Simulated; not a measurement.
The elements of this relaxed trial crystal are hidden behind letters.

```
lattice vectors (Å)
  -3.6244    3.6244    3.6244
   3.6244   -3.6244    3.6244
   3.6244    3.6244   -3.6244
fractional positions
X 0.0000 0.5000 0.0000
X 0.5000 0.5000 0.0000
X 0.5000 0.0000 0.0000
X 0.5000 0.0000 0.5000
X 0.5000 0.5000 0.5000
X 0.0000 0.5000 0.5000
X 0.0000 0.0000 0.5000
Z 0.0000 0.0000 0.0000
```

Theory: DFT PBE, scalar-relativistic, plane waves, PAW. Settings of the last relaxation (8-atom cell): 420 eV, 6×6×6 k points, Gaussian smearing of 0.10 eV, no spin polarisation.

| Quantity | Value |
| --- | --- |
| Space group | Im-3m (No. 229) |
| Conventional cell | a = 7.249 Å |
| Volume per atom | 23.81 Å³ |
| Density | 2.60 g/cm³ |
| Formation energy | −0.04 eV/atom |
| Gap on the 6×6×6 mesh of the 8-atom cell | 0 eV (a metal) |

Energies are uncorrected and count from the elements' standard states at the same level.

Task: X is an s-block element of period 3 and Z is a p-block element of period 5. Which elements are they?

Result: X = Mg, Z = Te, so the formula is Mg7Te. Density times volume gives a mean mass of 2.60 × 23.81/1.6605 = 37.3 u per atom, and this set has 37.2 u. Around Mg on a site of symmetry -3m lie 2 Te at 3.14 Å, 6 Mg at 3.14 Å and 6 Mg at 3.62 Å; Mg on a site of symmetry 4/mmm is surrounded by 8 Mg at 3.14 Å, 2 Te at 3.62 Å and 4 Mg at 3.62 Å; Te is surrounded by 8 Mg at 3.14 Å and 6 Mg at 3.62 Å. Other sets within the hints have nearly the same mass, so mass alone doesn't settle it; this one was computed.

These runs have no spin–orbit coupling, which can matter for Te. A structure relaxed within its symmetry needn't be a true minimum. Another cell of the same search, in Fm-3m, lies 85 meV/atom lower, so this cell isn't the stable form at this level.

Timing: 3 of the runs behind this (PBE cell relaxation; inputs of 8 atoms) took 9.4 to 13 s of wall time each, on one thread of Intel Xeon 6975P-C (Granite Rapids). Launch command: `dft run input.yaml --threads 1 --pin off --max-ram 2560MiB --backend cpu --events-out ev --progress --plain --runs-dir out`. The hosts were shared with other jobs. The program was a development build.
